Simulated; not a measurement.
Method: DFT PBE, scalar-relativistic, plane waves, PAW. All cells share a 420 eV cutoff and Γ-centred k meshes spaced about 0.3 Å⁻¹ or finer (0.25 for metals, 2π included). These runs have no spin polarisation.

This relaxed Na2Fe2S3 cell comes from a structure search over trial cells.

Space group P-3m1 (No. 164). a = 3.586 Å, b = 3.586 Å, c = 11.453 Å, α = 90.00°, β = 90.00°, γ = 120.00°
```json
{"atom": "Na", "site": "2d", "symmetry": "3m.", "x": "0.3333", "y": "0.6667", "z": "0.6520"}
{"atom": "Fe", "site": "2c", "symmetry": "3m.", "x": "0.0000", "y": "0.0000", "z": "0.9111"}
{"atom": "S", "site": "2d", "symmetry": "3m.", "x": "0.3333", "y": "0.6667", "z": "0.1469"}
{"atom": "S", "site": "1b", "symmetry": "-3m.", "x": "0.0000", "y": "0.0000", "z": "0.5000"}
```

**Question.** Does it survive phonon and random-displacement tests?

**Answer.** As far as tested, yes. The phonons on a 2×2×1 q mesh of the computed 7-atom cell show no imaginary mode. (Phonon run: 12×12×4 k mesh, Gaussian smearing of 0.10 eV.) After random moves of the atoms it relaxes back. The optical modes at Γ run from 47 to 394 cm⁻¹. Around Na lie 3 S at 2.70 Å and 3 S at 3.10 Å; Fe is surrounded by 1 Fe at 2.04 Å and 3 S at 2.17 Å; S on a site of symmetry 3m has 3 Fe at 2.17 Å and 3 Na at 3.10 Å; S on a site of symmetry -3m has 6 Na at 2.70 Å.

Spin polarisation was left out, though Fe can carry moments; a magnetic state may lie lower. No Hubbard U is applied to the 3d shell of Fe. Phonons of metals hang on the k mesh and the smearing.

Wall-clock times, where recorded: PBE cell relaxation (7 atoms), 4.4 min on one thread; PBE phonon run, 10 min on 3 threads. They ran on Arm Neoverse V1. Launch command of the longer: `dft run input.yaml --threads 3 --pin off --max-ram 7680MiB --backend cpu --events-out ev --progress --plain --runs-dir out`. This isn't a like-for-like benchmark. The hosts were shared, and the program was a development build.
